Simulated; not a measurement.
## Be, fcc: geometry optimisation

Method: DFT, RPBE, plane waves (420 eV) with PAW, scalar-relativistic. The PAW files were generated under PBE, with cores re-solved for the functional.

k-point mesh 17×17×17, Fermi-Dirac smearing 0.1 eV, no spin polarisation. Cell and atoms relax.

Starting structure:

```yaml
crystal:
  lattice:
    - [0.0, 1.5948182637, 1.5948182637]
    - [1.5948182637, 0.0, 1.5948182637]
    - [1.5948182637, 1.5948182637, 0.0]
  atoms:
    - { symbol: Be, position: [0.0, 0.0, 0.0] }
hamiltonian:
  xc: rpbe
  pseudopotentials:
    kind: paw
    paw:
      Be: "pseudopotentials/Be.paw"
basis:
  ecutwfc: 420
  fft_grid_basis: typed
kpoints:
  mp_grid: { grid: [17, 17, 17], shift: [0, 0, 0] }
magnetization:
  spin_polarized: false
scf:
  occupations: { method: fermi_dirac, width: 0.1 }
relax:
  max_steps: 60
  f_tol: 0.01
  cell: {}
output:
  write_density: true
  write_potential: true
  elf: true
  volumetric_format: npy
```

Q: What cell does the relaxation end in?

A: Fm-3m with a = 3.187 Å; 8.10 Å³ per atom against 8.11 at the start (-0.2 %).

Q: How much energy does the relaxation gain?

A: 0.0 meV per atom.

Path of the relaxation (the plane waves are chosen anew near the end, which can shift the energy a little):

```csv
step,E − E(final) (meV/atom),V (Å³/atom),P (GPa),max force (eV/Å)
0,0.01,8.113,-0.24,0.000
1,0.00,8.103,-0.11,0.000
2,-0.01,8.096,0.00,0.000
3,0.00,8.096,0.00,0.000
```

Timing: the RPBE relaxation behind this took 1.7 s of wall time on 2 threads of Arm Neoverse V1. The host was shared with other jobs. The program was a development build.
